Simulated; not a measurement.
Method: DFT PBE, scalar-relativistic, plane waves, PAW. Several structures of SrMgTa₃Sb from a search were relaxed, and the powder pattern of one of them was computed from 10° to 70° in 2θ (λ = 1.5406 Å).

Cu Kα1 powder pattern (kinematic, no thermal factors).
2θ (°) (relative intensity): 18.71 (1), 21.40 (15), 23.39 (11), 28.23 (9), 28.57 (36), 31.91 (40), 35.70 (15), 35.98 (100), 37.95 (10), 42.00 (35), 43.59 (41), 43.98 (10), 44.68 (20), 47.96 (11), 49.05 (3), 49.41 (10), 50.05 (3), 52.75 (6), 52.95 (13), 53.08 (2), 57.56 (8), 57.88 (7), 58.38 (3), 59.15 (11), 63.35 (14), 63.65 (7), 64.19 (7), 66.80 (16), 67.27 (5), 69.36 (1)

Question: Which structure gives it?
A. Space group P-6m2 (No. 187), hexagonal, a = 5.684 Å, c = 5.006 Å. Sr is surrounded by 3 Mg at 3.28 Å, 3 Sb at 3.28 Å and 12 Ta at 3.79 Å; Mg is surrounded by 6 Ta at 2.98 Å, 3 Sb at 3.28 Å and 3 Sr at 3.28 Å; Ta is surrounded by 4 Ta at 2.81–2.87 Å, 2 Mg at 2.98 Å, 2 Sb at 3.00 Å and 4 Sr at 3.79 Å; Sb has 6 Ta at 3.00 Å, 3 Mg at 3.28 Å and 3 Sr at 3.28 Å.
B. Space group P4mm (No. 99), tetragonal, a = 4.149 Å, c = 9.476 Å. Around Sr lie 4 Ta at 3.34 Å, 1 Mg at 3.83 Å, 4 Ta at 3.96 Å and 4 Sr at 4.15 Å; Mg is surrounded by 4 Sb at 2.93 Å, 4 Ta at 3.08 Å and 1 Sr at 3.83 Å; around Ta on a site of symmetry 2mm lie 2 Ta at 2.72 Å, 4 Ta at 2.93 Å, 2 Mg at 3.08 Å, 2 Sb at 3.13 Å and 2 Sr at 3.96 Å; Sb is surrounded by 4 Mg at 2.93 Å and 4 Ta at 3.13 Å; 1 more site not described.
C. Space group P2/m (No. 10), monoclinic, a = 5.750 Å, b = 4.675 Å, c = 6.019 Å, β = 115.7°. Sr is surrounded by 6 Ta at 3.42–3.56 Å, 4 Mg at 3.71 Å, 4 Sb at 3.81 Å and 4 Ta at 3.91 Å; around Mg lie 6 Ta at 3.01–3.09 Å, 2 Sb at 3.14 Å and 4 Sr at 3.71 Å; Ta on a site of symmetry m is surrounded by 3 Ta at 2.74–2.86 Å, 2 Sb at 2.93 Å, 2 Mg at 3.09 Å, 3 Sr at 3.42–3.56 Å and 1 Ta at 3.53 Å; around Sb lie 6 Ta at 2.88–2.93 Å, 2 Mg at 3.14 Å and 4 Sr at 3.81 Å; 1 more site not described.

Answer: B. Its strongest line, at 2θ = 35.98°, has d = λ/(2 sin θ) = 2.494 Å and is the (1 1 2) reflection of the conventional P4mm cell with a = 4.149 Å, c = 9.476 Å. The others have their strongest lines at 16.3° (P2/m); 40.8° (P-6m2). In energy it lies 102 meV/atom above the lowest of those shown.

These are computed cells and needn't be stable.

Time and hardware: 3 of the runs behind this (PBE cell relaxation; inputs of 6 atoms) needed 35 to 91 s of wall time each, on one thread of Intel Xeon 6975P-C (Granite Rapids). Launch command: `dft run input.yaml --threads 1 --pin off --max-ram 2560MiB --backend cpu --events-out ev --progress --plain --runs-dir out`. The hosts were shared, so the times are rough. The program was a development build.
